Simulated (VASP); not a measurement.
# Mg, band structure: which settings are enough?

Mg, Fm-3m (no. 225), 1 atom in the cell. AM05; PAW potentials Mg (PBE set). VASP 6.6.1.

Wanted: band energies at the path's corners within 0.02 eV.

What the run is for: bands; Route: KPOINTS_OPT.

Caution: the series after EDIFF ran at its loose choice, so their scatter is partly unfinished convergence.

Band energies at the path's corners: the two highest filled and two next bands alone, counted from the Fermi level of the mesh, whose own shifts they hold.

POSCAR:
```
Mg
1.0
    0.0000000000      2.2442560000      2.2442560000
    2.2442560000      0.0000000000      2.2442560000
    2.2442560000      2.2442560000      0.0000000000
Mg
1
Direct
    0.0000000000      0.0000000000      0.0000000000
```

The series start from Plane-wave cutoff (eV): 230; Smearing width (eV): 0.1; k-point mesh: 12 × 12 × 12; Electronic threshold (eV): 1e-6; Precision mode (PREC): Accurate; Aspherical gradient terms in the spheres (LASPH): yes. Each series keeps the choices made before it, and each single choice may use up half of a tolerance.

## Plane-wave cutoff (eV)

| Plane-wave cutoff (eV) | Band energies at the path's corners, largest deviation (eV) | Time (s) |
|---|---|---|
| 160 | 0.066 | 3.1 |
| 200 | 0.036 | 3.3 |
| 230 | 0.021 | 3.6 |
| 260 | 0.017 | 6.8 |
| 320 | 0.002 | 8.3 |
| 400 | 0.000 | 9.0 |
| 500 (reference) | 0.000 | 9.9 |

Chosen: 320, the loosest value from which every tighter one stays within half of the tolerance.

## Smearing width (eV)

| Smearing width (eV) | Band energies at the path's corners, largest deviation (eV) | Time (s) |
|---|---|---|
| 0.4 | 0.035 | 8.5 |
| 0.3 | 0.033 | 9.0 |
| 0.2 | 0.028 | 9.7 |
| 0.15 | 0.022 | 8.4 |
| 0.1 | 0.016 | 8.3 |
| 0.05 (reference) | 0.000 | 8.1 |

Chosen: 0.05; the next looser run is off by more than half of the tolerance, so convergence isn't shown beyond this value.

These runs use the 12 × 12 × 12 mesh, and narrower widths need denser meshes.

## k-point mesh

| k-point mesh | Band energies at the path's corners, largest deviation (eV) |
|---|---|
| 5 × 5 × 5 | 0.013 |
| 6 × 6 × 6 | 0.266 |
| 7 × 7 × 7 | 0.100 |
| 9 × 9 × 9 | 0.067 |
| 12 × 12 × 12 | 0.075 |
| 14 × 14 × 14 | 0.010 |
| 17 × 17 × 17 | 0.018 |
| 20 × 20 × 20 | 0.013 |
| 24 × 24 × 24 (reference) | 0.000 |

Chosen: 24 × 24 × 24; the next looser run is off by more than half of the tolerance, so convergence isn't shown beyond this value.

## Electronic threshold (eV)

| Electronic threshold (eV) | Band energies at the path's corners, largest deviation (eV) |
|---|---|
| 0.001 | 0.000 |
| 0.0001 | 0.000 |
| 1e-5 | 0.000 |
| 1e-6 | 0.000 |
| 1e-7 (reference) | 0.000 |

Chosen: 0.001.

## Precision mode (PREC)

| Precision mode (PREC) | Band energies at the path's corners, largest deviation (eV) | Time (s) |
|---|---|---|
| SingleN | 0.002 | 6.4 |
| Normal | 0.000 | 6.4 |
| Accurate (reference) | 0.000 | 18 |

Chosen: SingleN.

## Aspherical gradient terms in the spheres (LASPH)

| Aspherical gradient terms in the spheres (LASPH) | Band energies at the path's corners, largest deviation (eV) | Time (s) |
|---|---|---|
| yes | 0.000 | 6.4 |
| no | 0.000 | 5.5 |

Chosen: yes; no other choice that stays within half of the tolerance saves 30 % of the time.

## All choices together

| Input | Band energies at the path's corners, largest deviation (eV) | Time (s) |
|---|---|---|
| the program's defaults (naive) | 0.020 | 1.1 |
| chosen settings | 0.002 | 6.4 |
| reference settings throughout | 0.000 | 24 |

The chosen settings stay within the tolerance of the reference run, but the reference itself isn't shown to be converged in: Smearing width (eV), k-point mesh.

## The input

INCAR:
```
SYSTEM = Mg
GGA      = AM             ! functional
ISMEAR   = 1              ! smearing method
SIGMA    = 0.05           ! smearing width, eV
LWAVE    = .FALSE.        ! write WAVECAR
LCHARG   = .FALSE.        ! write CHGCAR
NBANDS   = 12             ! bands
PREC     = SingleN        ! precision mode
LASPH    = .TRUE.         ! aspherical terms in the spheres
LREAL    = .FALSE.        ! projectors in reciprocal space
ALGO     = Normal         ! electronic algorithm
EDIFF    = 0.001          ! SCF threshold, eV
NELM     = 120            ! most SCF steps
GGA_COMPAT= .FALSE.      
ENCUT    = 320            ! plane-wave cutoff, eV
```

KPOINTS:
```
Automatic mesh
0
Gamma
  24 24 24
  0 0 0
```

KPOINTS_OPT:
```
path GXWKGLUWLK,UX
12
line-mode
reciprocal
 0.0000000000  0.0000000000  0.0000000000  G
 0.5000000000  0.0000000000  0.5000000000  X

 0.5000000000  0.0000000000  0.5000000000  X
 0.5000000000  0.2500000000  0.7500000000  W

 0.5000000000  0.2500000000  0.7500000000  W
 0.3750000000  0.3750000000  0.7500000000  K

 0.3750000000  0.3750000000  0.7500000000  K
 0.0000000000  0.0000000000  0.0000000000  G

 0.0000000000  0.0000000000  0.0000000000  G
 0.5000000000  0.5000000000  0.5000000000  L

 0.5000000000  0.5000000000  0.5000000000  L
 0.6250000000  0.2500000000  0.6250000000  U

 0.6250000000  0.2500000000  0.6250000000  U
 0.5000000000  0.2500000000  0.7500000000  W

 0.5000000000  0.2500000000  0.7500000000  W
 0.5000000000  0.5000000000  0.5000000000  L

 0.5000000000  0.5000000000  0.5000000000  L
 0.3750000000  0.3750000000  0.7500000000  K

 0.6250000000  0.2500000000  0.6250000000  U
 0.5000000000  0.0000000000  0.5000000000  X
```

Commands:
```
cat potpaw_PBE.64/Mg/POTCAR > POTCAR
mpirun -np 1 vasp_std > vasp.out
```

The chosen input took VASP 6.6.1 6.4 s on 1 core (Intel Xeon 6975P-C (Granite Rapids)), a shared host.
